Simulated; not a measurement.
# What a trial cell of Na3LaO3 relaxes into

The calculation used an electronic-structure code, DFT PBE, scalar-relativistic, plane waves, PAW. Cutoff 420 eV, Gaussian smearing, Γ-centred meshes. Cell and atoms relax first on a coarse mesh, the cell is then made exact in the group found at 0.06 to 0.08 Å, and last on a converged mesh; the steps can't lower the symmetry of their start. No spin polarisation.

Recipe of this trial structure of Na3LaO3: random cell by space group and Wyckoff sites (I4mm, No. 107). Lengths were set from tabulated atomic sizes, so they are only a guess.

```cif
data_structure
_symmetry_space_group_name_H-M 'I4mm'
_symmetry_Int_Tables_number 107
_cell_length_a 4.9833
_cell_length_b 4.9833
_cell_length_c 10.1720
_cell_angle_alpha 90.000
_cell_angle_beta 90.000
_cell_angle_gamma 90.000
_cell_volume 252.60
loop_
_atom_site_label
_atom_site_type_symbol
_atom_site_symmetry_multiplicity
_atom_site_Wyckoff_symbol
_atom_site_fract_x
_atom_site_fract_y
_atom_site_fract_z
_atom_site_occupancy
Na1 Na 4 b 0.50000 0.00000 0.07414 1
Na2 Na 2 a 0.00000 0.00000 0.01777 1
La1 La 2 a 0.50000 0.50000 0.07043 1
O1 O 4 b 0.50000 0.00000 0.38576 1
O2 O 2 a 0.00000 0.00000 0.22605 1
```

Energies over the elements count from the elements' standard structures at the same level (O₂ as a molecule), with no fitted energy shifts.

**Question.** What does it relax into?

**Answer.** The symmetry stays I4mm (No. 107). The volume per atom shrinks by 0.8 %, from 18.0 to 17.9 Å³. The shortest distance goes from 1.92 Å (Na–O) to 2.31 Å (Na–O). The ratio c/a of the conventional cell changes by a factor of 1.23. The end is written in a standard setting, so origin, axes and order of atoms can differ from the start's. Conventional cell: a = 4.644 Å, c = 11.617 Å. Na on a site of symmetry 2mm is surrounded by 3 O at 2.31–2.38 Å, 2 Na at 3.05 Å, 4 Na at 3.28 Å, 1 O at 3.50 Å and 4 La at 3.67–3.77 Å; Na on a site of symmetry 4mm has 4 O at 2.34 Å, 1 O at 2.50 Å, 4 Na at 3.05 Å and 4 La at 3.43 Å; around La lie 5 O at 2.32–2.41 Å, 4 Na at 3.43 Å and 8 Na at 3.67–3.77 Å; O on a site of symmetry 2mm is surrounded by 3 Na at 2.31–2.34 Å and 2 La at 2.41 Å; O on a site of symmetry 4mm is surrounded by 1 La at 2.32 Å and 5 Na at 2.38–2.50 Å.

```cif
data_structure
_symmetry_space_group_name_H-M 'I4mm'
_symmetry_Int_Tables_number 107
_cell_length_a 4.6442
_cell_length_b 4.6442
_cell_length_c 11.6167
_cell_angle_alpha 90.000
_cell_angle_beta 90.000
_cell_angle_gamma 90.000
_cell_volume 250.55
loop_
_atom_site_label
_atom_site_type_symbol
_atom_site_symmetry_multiplicity
_atom_site_Wyckoff_symbol
_atom_site_fract_x
_atom_site_fract_y
_atom_site_fract_z
_atom_site_occupancy
Na1 Na 4 b 0.50000 0.00000 0.14472 1
Na2 Na 2 a 0.50000 0.50000 0.47390 1
La1 La 2 a 0.00000 0.00000 0.38917 1
O1 O 4 b 0.50000 0.00000 0.44603 1
O2 O 2 a 0.00000 0.00000 0.18947 1
```

**Question.** How does it come out in energy, and is it a metal?

**Answer.** The formation energy is −1.979 eV/atom. The gap on the 8×8×8 mesh of the 7-atom cell is 1.03 eV.

The last run used Gaussian smearing of 0.02 eV. Kohn–Sham gaps at this level usually fall short of measured ones. A later test with randomly moved atoms led to a structure 8 meV/atom lower, so this end is a saddle point or a shallow minimum. Another cell of the same search, in Pm-3m, lies 44 meV/atom lower, so this cell isn't the stable form at this level.

Run times: 3 of the runs behind this (PBE cell relaxation; inputs of 7 atoms) took 34 s to 5.5 min of wall time each, on one thread of Intel Xeon at 2.7 GHz. Launch command: `dft run input.yaml --threads 1 --pin off --max-ram 2560MiB --backend cpu --events-out ev --progress --plain --runs-dir out`. The hosts were shared, so the times are rough. The program was a development build.
